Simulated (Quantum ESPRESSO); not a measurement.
**ZrAs under changes of volume**

One of the cells (22.530 Å³/atom); the others are scaled copies at fixed shape and fractional positions:

```
Zr As
1.0
     3.10380    0.00000    0.00000
    -1.55190    2.68797    0.00000
     0.00000    0.00000    5.40108
Zr As
1 1
Direct
  0.00000 0.00000 0.00000
  0.00000 0.00000 0.50000
```

The cell was built by a generator and needn't be a form met in nature.

- Program: Quantum ESPRESSO 7.5
- Functional: PBE
- Potentials or basis: SSSP 1.3 efficiency PBE
- Cutoff: 748 eV
- Density cutoff: 5987 eV
- k mesh: 10 × 10 × 5
- Occupations: fermi-dirac, width 0.05 eV
- Spin: no spin polarisation

| volume (Å³/atom) | energy over the lowest point (meV/atom) | pressure (GPa) |
| --- | --- | --- |
| 21.179 | 23.14 | 5.7 |
| 21.629 | 10.01 | 3.7 |
| 22.080 | 2.46 | 1.8 |
| 22.530 | 0.00 | 0.1 |
| 22.981 | ? | ? |
| 23.432 | 8.55 | -2.9 |
| 23.882 | 18.75 | -4.2 |

**Question.** What does the run at 22.981 Å³/atom give?

**Answer.** Energy over the lowest point 2.17 meV/atom; pressure -1.5 GPa.

Worked out: A Birch-Murnaghan fit of order 3 (a polynomial in V^(-2/3)) to the other rows has its minimum at 22.54 Å³/atom with B0 = V·E''(V) = 82 GPa and B' = 3.7 at fixed shape and positions, which overstates the stiffness. It gives 2.17 meV/atom at 22.981 Å³/atom, against the run's 2.17, and -dE/dV = -1.5 GPa, against -1.5.

Energies are extrapolated to zero smearing.

Time and hardware: 7 timed runs behind this (PBE single point; inputs of 2 atoms) took 21 to 25 s of wall time each (median 23 s), on one thread of Arm Neoverse V1. Launch command: `OMP_NUM_THREADS=1 pw.x -in pw.in > pw.out`. The hosts were shared with other jobs, which can slow a run.
